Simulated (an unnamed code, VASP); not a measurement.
# Si23PH8S4 in two plane-wave programs

Wanted: the spread between two codes on one cell, functional and k mesh. The cell is taken from a series of runs on this material, whose earlier steps may have relaxed, scaled, displaced or heated it; both programs get it as it stands.

Program: the unnamed code. Level of theory: plane waves, with VASP 6.6.1 beside it; PBE. Results are calculated unless marked as measured.

## (1) The starting structure

The cell holds 36 atoms: 8 H, 4 S, 1 P and 23 Si. Its edges and angles: a = 7.679 Å, b = 7.679 Å, c = 24.924 Å, α = 90.0°, β = 90.0°, γ = 60.0°. It derives from Si. As first built, before any earlier steps moved the atoms or strained the cell (in the runner's words): kind terminated face; group SH; share_of_top_atoms 1; rest H; oxygen_in_back_bonds 0; lower_face H. Vacuum lies along c.

## (2) VASP: single point, PBE, pair 1

A single point takes one fixed geometry, so differences don't come from the geometry; what else differs is listed under the comparison.

Lines of VASP's logs that name or quote its potential files are left out.

File INCAR:

```
SYSTEM = Si23PH8S4
PREC = Accurate
ENCUT = 400
EDIFF = 1E-06
NELM = 120
ISMEAR = -1
SIGMA = 0.02
LREAL = Auto
ALGO = Normal
GGA = PE
NBANDS = 92
LORBIT = 11
LWAVE = .FALSE.
LCHARG = .FALSE.
ISIF = 2
LDIPOL = .TRUE.
IDIPOL = 3
DIPOL = 0.5 0.5 0.513
LVHAR = .TRUE.
LASPH = .TRUE.
GGA_COMPAT = .FALSE.
NELMDL = -8
KPAR = 4
```

File POSCAR:

```
Si23PH8S4
1.0
    7.6791796437      0.0000000000      0.0000000000
    3.8395898218      6.6503646517      0.0000000000
    0.0000000000      0.0000000000     24.9237769138
H S P Si
8 4 1 23
Direct
    0.0878915260      0.0844562739      0.7200570380
    0.5878915260      0.0844562739      0.7200570380
    0.0878915260      0.5844562739      0.7200570380
    0.5878915260      0.5844562739      0.7200570380
    0.0000000000      0.0000000000      0.2808563090
    0.5000000000      0.0000000000      0.2808563090
    0.0000000000      0.5000000000      0.2808563090
    0.5000000000      0.5000000000      0.2808563090
    0.9861956192      0.9842377781      0.7110861009
    0.4861956192      0.9842377781      0.7110861009
    0.9861956192      0.4842377781      0.7110861009
    0.4861956192      0.4842377781      0.7110861009
    0.9976022852      0.9973118754      0.6242917347
    0.4976022852      0.9973118754      0.6242917347
    0.9976022852      0.4973118754      0.6242917347
    0.4976022852      0.4973118754      0.6242917347
    0.8310365193      0.3308191515      0.5925931021
    0.3310365193      0.3308191515      0.5925931021
    0.8310365193      0.8308191515      0.5925931021
    0.3310365193      0.8308191515      0.5925931021
    0.8336865147      0.3331420619      0.4976654121
    0.3336865147      0.3331420619      0.4976654121
    0.8336865147      0.8331420619      0.4976654121
    0.3336865147      0.8331420619      0.4976654121
    0.1670061702      0.1665038437      0.4656059694
    0.6670061702      0.1665038437      0.4656059694
    0.1670061702      0.6665038437      0.4656059694
    0.6670061702      0.6665038437      0.4656059694
    0.1666666670      0.1666666670      0.3708809070
    0.6666666670      0.1666666670      0.3708809070
    0.1666666670      0.6666666670      0.3708809070
    0.6666666670      0.6666666670      0.3708809070
    0.0000000000      0.0000000000      0.3394349110
    0.5000000000      0.0000000000      0.3394349110
    0.0000000000      0.5000000000      0.3394349110
    0.5000000000      0.5000000000      0.3394349110
```

File KPOINTS:

```
Automatic mesh
0
Gamma
3 3 1
0 0 0
```

Potentials, in the order of the species: H, S, P and Si (PBE family, release 64).

On the command line:

```bash
$ mpirun -np 4 vasp_std
```

Numbers of over 12 decimals in the logs are rounded to 6 here.

The log of the run:

```text
[banner, memory and clock lines left out]
running    4 mpi-ranks, on    1 nodes
[...]
LDA part: xc-table for (Slater+PW92), standard interpolation
 POSCAR, INCAR and KPOINTS ok, starting setup
[...]
entering main loop
       N       E                     dE             d eps       ncg     rms          rms(c)
DAV:   1     0.575443034363E+03    0.57544E+03   -0.38586E+04   920   0.866E+02
DAV:   2    -0.103885323579E+03   -0.67933E+03   -0.64972E+03  1240   0.183E+02
DAV:   3    -0.175673845896E+03   -0.71789E+02   -0.70600E+02  1064   0.586E+01
DAV:   4    -0.178905686324E+03   -0.32318E+01   -0.32126E+01  1288   0.141E+01
[...]
DAV:  34    -0.174368225107E+03   -0.10367E-04   -0.77534E-07   784   0.205E-03    0.305E-03
DAV:  35    -0.174368229922E+03   -0.48153E-05   -0.40595E-07   776   0.149E-03    0.299E-03
DAV:  36    -0.174368230215E+03   -0.29287E-06   -0.83113E-08   720   0.774E-04
   1 F= -.17436823E+03 E0= -.17435649E+03  d E =-.234724E-01
```

Parts of OUTCAR (step 2):

```text
  Total        5.2570928      5.7195499     -0.0236538     -0.4971891     -0.1047033     -0.2613087
  in kB        6.6173192      7.1994330     -0.0297740     -0.6258324     -0.1317944     -0.3289201
  external PRESSURE =       4.5956594 kB  Pullay stress =       0.0000000 kB

 POSITION                                       TOTAL-FORCE (eV/Angst)
 -----------------------------------------------------------------------------------
      0.99921      0.56167     17.94654         0.062395      0.037922     -0.101825
      4.83880      0.56167     17.94654        -0.077291      0.003505     -0.013604
      2.91901      3.88685     17.94654        -0.037480     -0.064928     -0.013581
      6.75860      3.88685     17.94654        -0.029304     -0.014064     -0.000041
      0.00000      0.00000      7.00000         0.000989      0.000197     -0.770694
      3.83959      0.00000      7.00000         0.001456     -0.010806     -0.764242
      1.91979      3.32518      7.00000        -0.008504      0.006236     -0.764221
      5.75938      3.32518      7.00000         0.013114      0.007214     -0.763850
     11.35224      6.54554     17.72295        -0.039712     -0.020093     -0.589293
      7.51265      6.54554     17.72295         0.037731     -0.013286      0.051706
      9.43245      3.22036     17.72295         0.007094      0.040839      0.052592
      5.59286      3.22036     17.72295         0.053916      0.031431      0.044306
     11.49004      6.63249     15.55971        -0.028390     -0.026505     -0.060866
      7.65045      6.63249     15.55971        -0.002138      0.147087     -0.052518
[...]
-----------------------------------------------------------------------------------
    total drift:                                0.004319     -0.003575     -0.000932

  FREE ENERGIE OF THE ION-ELECTRON SYSTEM (eV)
  ---------------------------------------------------
  free  energy   TOTEN  =      -174.3682302147 eV

  energy  without entropy=     -174.3447578072  energy(sigma->0) =     -174.35649401

[... 3 further parts left out ...]
[key lines of the parts left out:]
E-fermi :   0.9145
```

## (3) the unnamed code: single point, PBE, pair 1

The unnamed code runs on its PAW soft_1 files.

The same cell, functional, mesh and smearing now go to the unnamed code, which takes its cutoff from its data sets.

File input.yaml:

```yaml
crystal:
  lattice:
    - [7.6791796437, 0.0, 0.0]
    - [3.8395898218, 6.6503646517, 0.0]
    - [0.0, 0.0, 24.9237769138]
  atoms:
    - { symbol: H, position: [0.087891526, 0.0844562739, 0.720057038] }
    - { symbol: H, position: [0.587891526, 0.0844562739, 0.720057038] }
    - { symbol: H, position: [0.087891526, 0.5844562739, 0.720057038] }
    - { symbol: H, position: [0.587891526, 0.5844562739, 0.720057038] }
    - { symbol: S, position: [-0.0138043808, -0.0157622219, 0.7110861009] }
    - { symbol: S, position: [0.4861956192, -0.0157622219, 0.7110861009] }
    - { symbol: S, position: [-0.0138043808, 0.4842377781, 0.7110861009] }
    - { symbol: S, position: [0.4861956192, 0.4842377781, 0.7110861009] }
    - { symbol: P, position: [-0.0023977148, -0.0026881246, 0.6242917347] }
    - { symbol: Si, position: [0.4976022852, -0.0026881246, 0.6242917347] }
    - { symbol: Si, position: [-0.0023977148, 0.4973118754, 0.6242917347] }
    - { symbol: Si, position: [0.4976022852, 0.4973118754, 0.6242917347] }
    - { symbol: Si, position: [0.8310365193, 0.3308191515, 0.5925931021] }
    - { symbol: Si, position: [0.3310365193, 0.3308191515, 0.5925931021] }
    - { symbol: Si, position: [0.8310365193, 0.8308191515, 0.5925931021] }
    - { symbol: Si, position: [0.3310365193, 0.8308191515, 0.5925931021] }
    - { symbol: Si, position: [0.8336865147, 0.3331420619, 0.4976654121] }
    - { symbol: Si, position: [0.3336865147, 0.3331420619, 0.4976654121] }
    - { symbol: Si, position: [0.8336865147, 0.8331420619, 0.4976654121] }
    - { symbol: Si, position: [0.3336865147, 0.8331420619, 0.4976654121] }
    - { symbol: Si, position: [0.1670061702, 0.1665038437, 0.4656059694] }
    - { symbol: Si, position: [0.6670061702, 0.1665038437, 0.4656059694] }
    - { symbol: Si, position: [0.1670061702, 0.6665038437, 0.4656059694] }
    - { symbol: Si, position: [0.6670061702, 0.6665038437, 0.4656059694] }
    - { symbol: Si, position: [0.166666667, 0.166666667, 0.370880907] }
    - { symbol: Si, position: [0.666666667, 0.166666667, 0.370880907] }
    - { symbol: Si, position: [0.166666667, 0.666666667, 0.370880907] }
    - { symbol: Si, position: [0.666666667, 0.666666667, 0.370880907] }
    - { symbol: Si, position: [0.0, 0.0, 0.339434911] }
    - { symbol: Si, position: [0.5, 0.0, 0.339434911] }
    - { symbol: Si, position: [0.0, 0.5, 0.339434911] }
    - { symbol: Si, position: [0.5, 0.5, 0.339434911] }
    - { symbol: H, position: [0.0, 0.0, 0.280856309] }
    - { symbol: H, position: [0.5, 0.0, 0.280856309] }
    - { symbol: H, position: [0.0, 0.5, 0.280856309] }
    - { symbol: H, position: [0.5, 0.5, 0.280856309] }
kpoints:
  mp_grid: { grid: [3, 3, 1] }
scf:
  occupations: { method: fermi_dirac, width: 0.02 }
  n_extra_bands: 27
hamiltonian:
  xc: pbe
  pseudopotentials: { kind: paw, paw: { folder: soft_1 } }
output:
  forces: true
  write_potential: true
  volumetric_format: []
efield:
  axis: 3
  dipole_correction: true
```

On the command line:

```bash
$ dft run input.yaml --threads 4 --pin off --max-ram 11264MiB --backend cpu --events-out ev --progress --plain --runs-dir out
```

The log of the run:

```text
scf.n_extra_bands = 27 over 65 filled bands (N_el = 129.0): the run solves 92 bands
Engine: dft, x86_64-unknown-linux-gnu
Pseudopotentials: kind: paw
Pseudopotential: H, paw, valence charge 1, recommended cutoff 420 eV (normal), soft_1/H.paw
Pseudopotential: S, paw, valence charge 6, recommended cutoff 420 eV (normal), soft_1/S.paw
Pseudopotential: P, paw, valence charge 5, recommended cutoff 420 eV (normal), soft_1/P.paw
Pseudopotential: Si, paw, valence charge 4, recommended cutoff 420 eV (normal), soft_1/Si.paw
Functional definition: PBE
  parameter kappa = 0.804
  parameter beta = 0.066725
  exchange = pbe_x(kappa = kappa, mu = beta*pi^2/3)
  correlation = pbe_c(beta = beta)
Crystal: 36 atoms, lattice volume = 1272.841 Å³
Basis set: ecut = 420 eV, 24809 PW (Γ), exchange–correlation on 108×108×360 points (8 copies of the dense FFT grid, shifted against one another)
Bands: 92, of which v1, the nominal top of the filled ones, is band 65 counted from 1 (64 counted from 0)
Symmetry: 1 space group operations
Space group: P1 (ITA 1), of the structure as read, at distance tolerance 1.1e-4 Å
k-points: 5 of 9 (time reversal used)
Non-local potential: H, projectors of the file, l = 0: 2, l = 1: 1
Non-local potential: S, projectors of the file, l = 0: 2, l = 1: 2, l = 2: 1
Non-local potential: P, projectors of the file, l = 0: 2, l = 1: 2, l = 2: 1
Non-local potential: Si, projectors of the file, l = 0: 2, l = 1: 2, l = 2: 1
PAW form: soft (Blöchl's): semilocal exchange-correlation on the pseudo side does not see the compensation charge
PAW one-centre angular grid: H, 110 points (default); XC on 64 Gauss nodes
PAW one-centre angular grid: S, 110 points (default); XC on 64 Gauss nodes
PAW one-centre angular grid: P, 110 points (default); XC on 64 Gauss nodes
PAW one-centre angular grid: Si, 110 points (default); XC on 64 Gauss nodes
Initial density: superposition of atomic densities (neutral atoms: chi_scale 0, normalization atom)
Initial wavefunctions: pseudopotential atomic-orbital guess
Functional: x = pbe(κ = 0.804, μ = 0.219515), c = pbe(β = 0.066725)
SCF iter   1: F=—  HF=-19119.790527 eV  |F-HF|=—  |Δ(HF+E_count)|=         —  Δρ=3.76e-2  dr2=1.78e1  ethr=3.10e-3  p=0.000 e·Å  D=1.52e-7 V/Å  ΔV_dip=-0.00 eV  dr2_dipole=6.99e-1  V_vac-E_F(+/−)=5.49/5.49 eV  ⟨swp⟩=9.2  Hψ=2790  notcnv=0  defer=37
efield: sawtooth ramp at fractional position 0.9505 (placed from the atoms, in the widest stretch of the axis that holds none; the zero of the levels goes with the place), width 0.1000; the density the first Hamiltonian is built on has a dipole p = 0.000 e·Å; the dipole correction subtracts the counter field D = 1.52e-7 V/Å, which shifts the + side's vacuum level by -0.00 eV against the − side's; the planar-averaged density in the ramp window peaks in size at 1.8e-6 e/Å³
preconditioner: auto → LDOS  [insulator: Δε(μ)=0.072 eV  Ē_g=8.537 eV  σ=0.020 eV  W_gap=0.63  n_scr=134 (ndim 8)  ℏωp=11.8 eV  f_vac=0.445  D(μ)=14.17/eV (n_scr^D=64)  ε∞_Penn≈2.9  β→1.0]
SCF iter   2: F=—  HF=-19115.310022 eV  |F-HF|=—  |Δ(HF+E_count)|=    4.48e0  Δρ=7.96e-3  dr2=1.36e0  ethr=3.10e-3  p=0.025 e·Å  D=3.59e-3 V/Å  ΔV_dip=-0.09 eV  dr2_dipole=3.20e-2  V_vac-E_F(+/−)=3.20/3.29 eV  ⟨swp⟩=3.8  Hψ=964  notcnv=0  defer=90
SCF iter   3: F=—  HF=-19115.257765 eV  |F-HF|=—  |Δ(HF+E_count)|=   5.23e-2  Δρ=3.34e-3  dr2=3.95e-1  ethr=1.05e-3  p=-0.089 e·Å  D=-1.26e-2 V/Å  ΔV_dip=0.32 eV  dr2_dipole=7.74e-2  V_vac-E_F(+/−)=4.05/3.73 eV  ⟨swp⟩=3.6  Hψ=787  notcnv=0  defer=90
SCF iter   4: F=—  HF=-19115.203125 eV  |F-HF|=—  |Δ(HF+E_count)|=   5.46e-2  Δρ=1.23e-3  dr2=1.28e-1  ethr=3.06e-4  p=-0.040 e·Å  D=-5.63e-3 V/Å  ΔV_dip=0.14 eV  dr2_dipole=2.54e-2  V_vac-E_F(+/−)=3.82/3.68 eV  ⟨swp⟩=2.8  Hψ=745  notcnv=0  defer=90
SCF iter   5: F=—  HF=-19115.200074 eV  |F-HF|=—  |Δ(HF+E_count)|=   3.05e-3  Δρ=8.66e-4  dr2=5.24e-2  ethr=9.93e-5  p=-0.052 e·Å  D=-7.42e-3 V/Å  ΔV_dip=0.18 eV  dr2_dipole=1.70e-2  V_vac-E_F(+/−)=3.84/3.65 eV  ⟨swp⟩=2.8  Hψ=736  notcnv=0  defer=90
SCF iter   6: F=—  HF=-19115.193200 eV  |F-HF|=—  |Δ(HF+E_count)|=   6.87e-3  Δρ=3.52e-4  dr2=1.42e-2  ethr=4.06e-5  p=-0.036 e·Å  D=-5.11e-3 V/Å  ΔV_dip=0.13 eV  dr2_dipole=3.75e-3  V_vac-E_F(+/−)=3.79/3.67 eV  ⟨swp⟩=3.2  Hψ=627  notcnv=0  defer=90
SCF iter   7: F=—  HF=-19115.192536 eV  |F-HF|=—  |Δ(HF+E_count)|=   6.64e-4  Δρ=1.74e-4  dr2=2.13e-3  ethr=1.10e-5  p=-0.028 e·Å  D=-3.93e-3 V/Å  ΔV_dip=0.10 eV  dr2_dipole=4.45e-4  V_vac-E_F(+/−)=3.79/3.69 eV  ⟨swp⟩=2.0  Hψ=376  notcnv=0  defer=90
SCF iter   8: F=—  HF=-19115.192611 eV  |F-HF|=—  |Δ(HF+E_count)|=   7.53e-5  Δρ=6.63e-5  dr2=1.69e-4  ethr=1.65e-6  p=-0.025 e·Å  D=-3.61e-3 V/Å  ΔV_dip=0.09 eV  dr2_dipole=2.11e-5  V_vac-E_F(+/−)=3.79/3.70 eV  ⟨swp⟩=2.2  Hψ=695  notcnv=0  defer=90
[...]
WARN: The output density's exchange-correlation potential varies sharply where the density is thin. Do not read a vacuum level from v_tot or v_xc, or from such a field of the output density. On a cell that repeats whose density bears no net charge and no dipole along the vacuum's axis use v_es (v_loc + v_h of the components); under efield.dipole_correction with no amplitude use v_es + v_field, which holds any externa [...]
SCF converged after 14 iterations
Free energy (F): -19115.192564 eV
Harris-Foulkes:  -19115.192564 eV  (|F-HF|=1.87e-8)
Internal energy: -19115.169142 eV  (E = F + TS)
E sigma→0 (E₀):  -19115.180853 eV
Entropy (-TS):   -0.023422 eV (-0.651 meV/atom)
Fermi energy:    1.161787 eV
Dipole field:    D = -0.003503 V/Å  (p = -0.024639 e·Å, saw-weighted, corrected)
Work function:   Φ+ = 3.7891 eV   Φ− = 3.7018 eV
Levels:          The Fermi level and band energies are counted from a zero that moves with the ramp; work functions are not
--- Per-component energies (eV) ---
  E_band       = -673.009941
  E_kinetic    = 1529.347376
  E_local      = -34130.856316  (includes V_loc(G=0)·N_el)
  E_nonlocal   = 698.487582
  E_hartree    = 16446.635397
  E_xc         = -1792.804083
  E_vxc        = -1574.198829  (∫ρ·V_xc dr)
  E_paw        = -14763.443413  (= ΣΔE_a)
  E_vpaw       = -89.347404  (= ΣTr[D̂ρ^β])
  E_aug_tail   = -0.006947  (compensation charges beyond the density's cutoff)
  E_efield     = 0.000043  (sawtooth field / dipole correction)
  E_vefield    = 0.295398  (∫n·V_field dr)
  E_ewald      = 12897.471219
  E_smearing   = -0.023422  (= −TS)
  E_closure    = 0.000000  (closes the sum)
  Σ components = -19115.192564   (vs F -19115.192564, Δ=0.00e0)
--- Forces (eV/Å), atoms counted from 1 ---
  atom   1  H      0.09539470     0.05663718    -0.09554752
  atom   2  H     -0.04427492     0.02227927    -0.00604992
  atom   3  H     -0.00442230    -0.04622767    -0.00602143
  atom   4  H      0.00347370     0.00453284     0.00740786
  atom   5  S     -0.07776944    -0.04219185    -0.53707820
  atom   6  S      0.00142189    -0.03373032     0.06851046
  atom   7  S     -0.02875180     0.01961032     0.06939075
  atom   8  S      0.01817137     0.01078069     0.06121798
  atom   9  P     -0.02322757    -0.02364760    -0.10780002
  atom  10  Si    -0.00003265     0.14589528    -0.07426554
  atom  11  Si     0.13069898    -0.07714760    -0.07144414
  atom  12  Si    -0.17200691    -0.10075542    -0.04224836
  atom  13  Si     0.03587285     0.24276523     0.09285775
  atom  14  Si     0.00761620     0.00312355     0.01873838
  atom  15  Si    -0.18452040    -0.10302380     0.12897196
  atom  16  Si     0.22918785    -0.08749221     0.09611649
  atom  17  Si    -0.00927667    -0.13621056    -0.08457364
  atom  18  Si    -0.01791369    -0.01001585    -0.02621060
  atom  19  Si     0.11189465     0.06553761    -0.07765561
  atom  20  Si    -0.12340955     0.06147774    -0.08377105
  atom  21  Si     0.04180318     0.02521663     0.08431271
  atom  22  Si    -0.02198103     0.01779397     0.08602814
  atom  23  Si     0.00348118    -0.02598779     0.08583239
  atom  24  Si     0.01173725     0.00851877     0.35580296
[...]
atom  29  Si     0.00295130     0.00258690     0.87343587
  atom  30  Si    -0.00118036     0.02846092     0.89222729
  atom  31  Si     0.02328353    -0.01420480     0.89220751
  atom  32  Si    -0.02096282    -0.01150170     0.89178265
  atom  33  H      0.00116057     0.00013242    -0.77397201
  atom  34  H      0.00164063    -0.01066689    -0.76757881
  atom  35  H     -0.00815073     0.00608196    -0.76755664
  atom  36  H      0.01312176     0.00705517    -0.76717927
  max |Σ_I F_I| component: 2.53e-5 eV/Å
--- Band table (eV; the first three rows and the last of 5) ---
  k-point 0: bands = [... 61 lower, -0.1498, 0.0857, 0.2003, 0.6975, 1.1646, 1.1785, 1.3082, 1.5955, ... 23 higher]
  k-point 1: bands = [... 61 lower, -0.8905, -0.6573, -0.2728, 1.1577, 1.4976, 1.8313, 2.0012, 2.0448, ... 23 higher]
  k-point 2: bands = [... 61 lower, -0.8898, -0.6557, -0.2720, 1.1597, 1.4961, 1.8315, 2.0021, 2.0438, ... 23 higher]
  k-point 4: bands = [... 61 lower, -1.0888, -0.9216, -0.7836, 1.7128, 2.1617, 2.3846, 2.5167, 2.6102, ... 23 higher]
```

The job ended after 76 s (4 threads of Intel Xeon at 2.50GHz (Skylake/Cascade Lake), shared host; peak memory 2.6 GiB).

## (4) Differences

Known differences besides the potentials themselves: the cutoff is 420 eV in the unnamed code and 400 eV in VASP (PREC = Accurate, projectors in real space). Total energies have different zeros and are not compared.

Both answers:

```csv
quantity,unnamed code,VASP,difference
"work function, lower of the two faces (eV)",3.70,3.70,0.00
"work function, higher of the two faces (eV)",3.79,3.78,+0.01
```

Forces on 10 of the 36 atoms, those with the largest forces and the largest differences (eV/Å; atoms numbered as in POSCAR):

```
atom         unnamed x, y, z            VASP x, y, z
  H5    0.001, 0.000, -0.774    0.001, 0.000, -0.771
  H6   0.002, -0.011, -0.768   0.001, -0.011, -0.764
  H7   -0.008, 0.006, -0.768   -0.009, 0.006, -0.764
  S9  -0.078, -0.042, -0.537  -0.040, -0.020, -0.589
 S10    0.001, -0.034, 0.069    0.038, -0.013, 0.052
 P13  -0.023, -0.024, -0.108  -0.028, -0.027, -0.061
Si33     0.003, 0.003, 0.873     0.003, 0.003, 0.873
Si34    -0.001, 0.028, 0.892    -0.001, 0.029, 0.892
Si35    0.023, -0.014, 0.892    0.023, -0.014, 0.892
Si36   -0.021, -0.012, 0.892   -0.021, -0.012, 0.892
```

The forces differ by 14 meV/Å r.m.s., which is 5.6 % of the r.m.s. force of 0.245 eV/Å (both taken over all components). Where the cell holds vacuum, a pressure given here is an average over it and none of the material.

(Continued in part 2 of 2.)

[Lines on the potential files, build, host, timing and source positions are cut from VASP's logs without a mark.]

[Logs are printed without paths, hosts, clocks, repeated set-up lines and the standing remarks that a program may print on its own settings, such as how far it seeks lower states.]

[Hosts, paths, dates, database ids (printed as entryN), source tags and the programs' standing remarks are cut or masked in the printed files.]

[VASP runs that did not converge can be left out without a line of their own.]
